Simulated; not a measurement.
**Two self-consistent states of VO2, rutile type**

An SCF can end in more than one state. Here VO2, rutile type, a structure type of another compound, with these elements put in, is run from each state found earlier: which lies lowest, and what else changes?

Program: an electronic-structure code. Level of theory: DFT, PBE, plane waves, PAW. These are calculated values, not measurements.

## (1) Geometry

The structure is tetragonal, space group P4_2/mnm (No. 136). Conventional cell: a = 4.476 Å, b = 4.476 Å, c = 2.943 Å, α = 90.00°, β = 90.00°, γ = 90.00°. V (site symmetry mmm) is surrounded by 6 O at 1.92 Å. Around O (site symmetry m2m) lie 3 V at 1.92 Å.

Coordinates:

```
CELL_PARAMETERS angstrom
4.47632 0.00000 0.00000
0.00000 4.47632 0.00000
0.00000 0.00000 2.94252
ATOMIC_POSITIONS crystal
V 0.00000 0.00000 0.00000
V 0.50000 0.50000 0.50000
O 0.30400 0.30400 0.00000
O 0.69600 0.69600 0.00000
O 0.80400 0.19600 0.50000
O 0.19600 0.80400 0.50000
```

The states: A, V1 up, V2 down (collinear spin); B, V1 down, V2 down (collinear spin). Each run reads its own saved solution as saved_state.

## (2) State A: the run

input.yaml

```yaml
crystal:
  lattice:
    - [4.4763183, 0.0, 0.0]
    - [0.0, 4.4763183, 0.0]
    - [0.0, 0.0, 2.94251534]
  atoms:
    - { symbol: V, position: [0.0, 0.0, 0.0], spin: 1.0 }
    - { symbol: V, position: [0.5, 0.5, 0.5], spin: -1.0 }
    - { symbol: O, position: [0.304, 0.304, 0.0] }
    - { symbol: O, position: [0.696, 0.696, 0.0] }
    - { symbol: O, position: [0.804, 0.196, 0.5] }
    - { symbol: O, position: [0.196, 0.804, 0.5] }
kpoints:
  mp_grid: { grid: [5, 5, 8], shift: [0, 0, 0] }
magnetization:
  spin_polarized: true
scf:
  occupations: { method: fermi_dirac }
  lower_state_search: "off"
  max_iter: 200
hamiltonian:
  pseudopotentials: { kind: paw }
  xc: pbe
basis:
  ecutwfc: 420
  fft_grid_basis: typed
output:
  forces: true
  stress: true
  eigenvalues: true
  bader: true
  populations: true
  elf: true
  write_potential: true
  volumetric_format: npy
  dos:
    e_range: [-12, 8]
    de: 0.05
    projected: { site_lists: { O: [O], V: [V] } }
checkpoint:
  read: saved_state
```

The program printed, shortened:

```text
Warning: checkpoint.read: basis.xc_grid differs: saved 1, current 2 (points along each axis for each point of the dense box; where the key is left out runs that use forces, runs that use the stress, dielectric runs by a finite field, finite-displacement phonons, runs of [...]
Warning: RAYON_NUM_THREADS=1 ignored (pool sized by the plan → 1); use --threads N
[...]
Pseudopotentials: kind: paw
Pseudopotential: V, paw, valence charge 13, recommended cutoff 420 eV (normal), V.paw
Pseudopotential: O, paw, valence charge 6, recommended cutoff 420 eV (normal), O.paw
Functional definition: PBE
[...]
Crystal: 6 atoms, lattice volume = 58.960 Å³
Basis set: ecut = 420 eV, 1161 PW (Γ), exchange–correlation on 60×60×40 points (8 copies of the dense FFT grid, shifted against one another)
Bands: 32, of which v1, the nominal top of the filled ones, is band 25 counted from 1 (24 counted from 0)
Symmetry: 8 space group operations
Space group: Cmmm (ITA 65), of the structure as read, at distance tolerance 3.9e-5 Å
Magnetic group: BNS 136.498 (UNI 1158), of the structure as read, at distance tolerance 3.9e-5 Å
k-points: 45 of 200
[...]
Starting moments: Σ|m| = 2 μB on 2 of 6 sites; this step starts from the density that it was given
[...]
SCF iter   1: F=—  HF=-8098.464401 eV  |F-HF|=—  |Δ(HF+E_count)|=         —  Δρ=3.73e-3 (↑3.57e-3 ↓3.73e-3)  dr2=1.56e-3  dr2_m=2.05e-3  M=-0.000 μB ∫|m|=1.386 μB  β_m=0.30  ethr=3.18e-6  ⟨swp⟩=2.1  Hψ=15288  notcnv=0
[...]
Per-site moments (μB) at R_I (Å): [(0.5036574196242118, 0.7938409441896032), (-0.5034264075622397, 0.7938409441896032), (0.00510724103231295, 0.7938409441896032), (0.005107241032312944, 0.7938409441896034), (-0.005122566872528676, 0.7938409441896032), (-0.005122566872528684, 0.7938409441896032)]
Free energy (F): -8098.521355 eV
[...]
E sigma→0 (E₀):  -8098.421391 eV
Entropy (-TS):   -0.199927 eV (-33.321 meV/atom)
Fermi energy:    11.190853 eV
[...]
--- Forces (eV/Å), atoms counted from 1 ---
  atom   1  V      0.00000000     0.00000000     0.00000000
  atom   2  V     -0.00000000    -0.00000000    -0.00000000
  atom   3  O     -0.15557033    -0.15557033    -0.00000000
  atom   4  O      0.15557033     0.15557033     0.00000000
  atom   5  O     -0.15569024     0.15569024    -0.00000000
  atom   6  O      0.15569024    -0.15569024     0.00000000
[...]
--- Stress (GPa, compression-positive) ---
        6.641453       0.000384       0.000000
        0.000384       6.641453       0.000000
        0.000000       0.000000      -6.704368
  P = ⅓ Tr σ = 2.1928 GPa (21.928 kbar)
--- Band table (eV; the first three rows and the last of 90) ---
[...]
--- Löwdin populations: 6 sites ---
  site symbol       q [e]    m [muB]
     0      V     11.6354     0.6554
     1      V     11.6354    -0.6551
     2      O      6.6425     0.0082
     3      O      6.6425     0.0082
     4      O      6.6425    -0.0083
     5      O      6.6425    -0.0083
  spilling = 0.003184 (of n_electrons = 50.000000)
--- Bader charges: 6 sites ---
  site symbol  charge [e]  shift [e]    m [muB]
     0      V      2.1208     0.0030     0.6089
     1      V      2.1208     0.0030    -0.6087
     2      O     -1.0604     0.0015    -0.0065
     3      O     -1.0604     0.0015    -0.0065
     4      O     -1.0604     0.0015     0.0065
     5      O     -1.0604     0.0015     0.0065
  estimated error of the sums over rays = 7.9e-4 e
```

It took 53 s on 1 thread of an Arm CPU, shared host; peak memory 0.4 GiB.

## (3) State A: levels and charges

Counts of states in windows (eV from the Fermi level; tetrahedra), total and projected:

```csv
from,to,total,up,down,O p,V d
-8.0,-7.0,0.84,0.42,0.42,0.59,0.21
-7.0,-6.0,5.71,2.86,2.86,4.15,1.37
-6.0,-5.0,4.07,2.04,2.04,2.92,1.03
-5.0,-4.0,4.71,2.36,2.36,3.87,0.67
-4.0,-3.0,4.90,2.44,2.44,4.08,0.70
-3.0,-2.0,3.57,1.78,1.78,3.24,0.28
-2.0,-1.0,0.21,0.10,0.10,0.20,0.01
-1.0,0.0,1.76,0.88,0.88,0.17,1.56
0.0,1.0,5.37,2.69,2.69,0.76,4.53
1.0,2.0,4.77,2.38,2.38,1.01,3.66
```

The bands computed are complete only to about 2.6 eV above the Fermi level.

Gathered by element (positive charge: electrons given up): Löwdin charges also hold the electrons that the projection spills.

| element | atoms | Bader charge (e) | Bader volume (Å³) | Löwdin charge (e) | Bader moment, size (μB) |
| --- | --- | --- | --- | --- | --- |
| V | 2 | +2.12 | 7.0 | +1.37 | 0.61 |
| O | 4 | -1.06 | 11.2 | -0.64 | 0.01 |

Löwdin charges rest on a small set of atomic orbitals that misses 0.3 % of the electrons, so they need not add up to the cell's charge and can differ from Bader's even in sign.

The main site moments: V1 up, V2 down.

## (4) State B: the run

Edit input.yaml of step 2 so:

```diff
@@ -14,2 +14,16 @@
   mp_grid: { grid: [5, 5, 8], shift: [0, 0, 0] }
+  band_path:
+    path:
+      - [0.0, 0.0, 0.0]
+      - [0.0, 0.5, 0.0]
+      - [0.5, 0.5, 0.0]
+      - [0.0, 0.0, 0.0]
+      - [0.0, 0.0, 0.5]
+      - [0.0, 0.5, 0.5]
+      - [0.5, 0.5, 0.5]
+      - [0.0, 0.0, 0.5]
+      - [0.0, 0.5, 0.0]
+      - [0.0, 0.5, 0.5]
+      - [0.5, 0.5, 0.0]
+    npoints: 6
 magnetization:
```

The program printed, shortened:

```text
Warning: checkpoint.read: basis.xc_grid differs: saved 1, current 2 (points along each axis for each point of the dense box; where the key is left out runs that use forces, runs that use the stress, dielectric runs by a finite field, finite-displacement phonons, runs of [...]
Warning: RAYON_NUM_THREADS=1 ignored (pool sized by the plan → 1); use --threads N
[...]
[... 4 set-up lines as earlier in the session ...]
[...]
Crystal: 6 atoms, lattice volume = 58.960 Å³
Basis set: ecut = 420 eV, 1161 PW (Γ), exchange–correlation on 60×60×40 points (8 copies of the dense FFT grid, shifted against one another)
Bands: 32, of which v1, the nominal top of the filled ones, is band 25 counted from 1 (24 counted from 0)
[... 2 set-up lines as earlier in the session ...]
Magnetic group: BNS 136.498 (UNI 1158), of the structure as read, at distance tolerance 3.9e-5 Å
k-points: 45 of 200
[...]
WARN: the starting moments were not kept: 1 of 2 ended reversed and 1 kept their direction, counting a site from 0.1 of the cell's largest site moment. The largest reversed, site 0 (counted from 0, in the order of the report's site_moments_mub), started with +1.0 μB and closes at -8.4e-1 [...]
  atom   1  V      0.00000000     0.00000000     0.00000000
  atom   2  V      0.00000000    -0.00000000    -0.00000000
  atom   3  O     -0.19286718    -0.19286718    -0.00000000
  atom   4  O      0.19286718     0.19286718     0.00000000
  atom   5  O     -0.19284063     0.19284063    -0.00000000
  atom   6  O      0.19284063    -0.19284063     0.00000000
[...]
--- Stress (GPa, compression-positive) ---
        6.912370      -0.000025       0.000000
       -0.000025       6.912370       0.000000
        0.000000       0.000000      -5.070148
  P = ⅓ Tr σ = 2.9182 GPa (29.182 kbar)
--- Band table (eV; the first three rows and the last of 90) ---
[...]
--- Löwdin populations: 6 sites ---
  site symbol       q [e]    m [muB]
     0      V     11.6283    -1.1200
     1      V     11.6284    -1.1200
     2      O      6.6458     0.0651
     3      O      6.6458     0.0651
     4      O      6.6458     0.0651
     5      O      6.6458     0.0651
  spilling = 0.003200 (of n_electrons = 50.000000)
--- Bader charges: 6 sites ---
  site symbol  charge [e]  shift [e]    m [muB]
     0      V      2.1223     0.0030    -1.0241
     1      V      2.1223     0.0030    -1.0241
     2      O     -1.0611     0.0015     0.0132
     3      O     -1.0611     0.0015     0.0132
     4      O     -1.0611     0.0015     0.0132
     5      O     -1.0611     0.0015     0.0132
  estimated error of the sums over rays = 8.2e-4 e
```

Wall time 62 s (1 thread of an Arm CPU, shared host); peak memory 0.39 GiB.

## (5) State B: levels and charges

Counts of states in windows (eV from the Fermi level; tetrahedra), total and projected:

```csv
from,to,total,up,down,O p,V d
-8.0,-7.0,0.56,0.20,0.37,0.39,0.14
-7.0,-6.0,5.22,2.50,2.71,3.79,1.24
-6.0,-5.0,4.31,2.24,2.06,3.05,1.13
-5.0,-4.0,4.69,2.35,2.34,3.81,0.70
-4.0,-3.0,5.00,2.54,2.46,4.15,0.73
-3.0,-2.0,3.87,2.02,1.85,3.47,0.34
-2.0,-1.0,0.36,0.15,0.21,0.34,0.01
-1.0,0.0,1.84,0.00,1.84,0.22,1.59
0.0,1.0,4.28,1.32,2.96,0.67,3.54
1.0,2.0,4.76,3.55,1.20,0.83,3.84
```

The bands computed are complete only to about 2.4 eV above the Fermi level.

By element, from the tables in the log (a charge is positive for electrons lost): Löwdin charges also hold the electrons that the projection spills.

| element | atoms | Bader charge (e) | Bader volume (Å³) | Löwdin charge (e) | Bader moment, size (μB) |
| --- | --- | --- | --- | --- | --- |
| V | 2 | +2.12 | 7.0 | +1.37 | 1.02 |
| O | 4 | -1.06 | 11.2 | -0.65 | 0.01 |

Löwdin charges rest on a small set of atomic orbitals that misses 0.3 % of the electrons, so they need not add up to the cell's charge and can differ from Bader's even in sign.

The main site moments: V1 down, V2 down.

## (6) The states side by side

```
state  free energy (meV/atom)  largest site moment (μB)  size of the net moment (μB/cell)    gap (eV)  pressure (GPa)  largest force (eV/Å)  SCF cycles
    A                    27.9                      0.50                              0.00       metal             2.2                  0.22          14
    B                     0.0                      0.84                              2.00  half-metal             2.9                  0.27          14
```

What this shows: State B wins by 27.9 meV per atom over A. They differ in kind: A is a metal, B is a half-metal. At the same volume their pressures differ by 0.7 GPa. Every run converged, so convergence alone does not show that a state is the lowest.

Keep in mind: a 3d oxide or halide that comes out metallic without a U or exact exchange, which may be an insulator in nature.
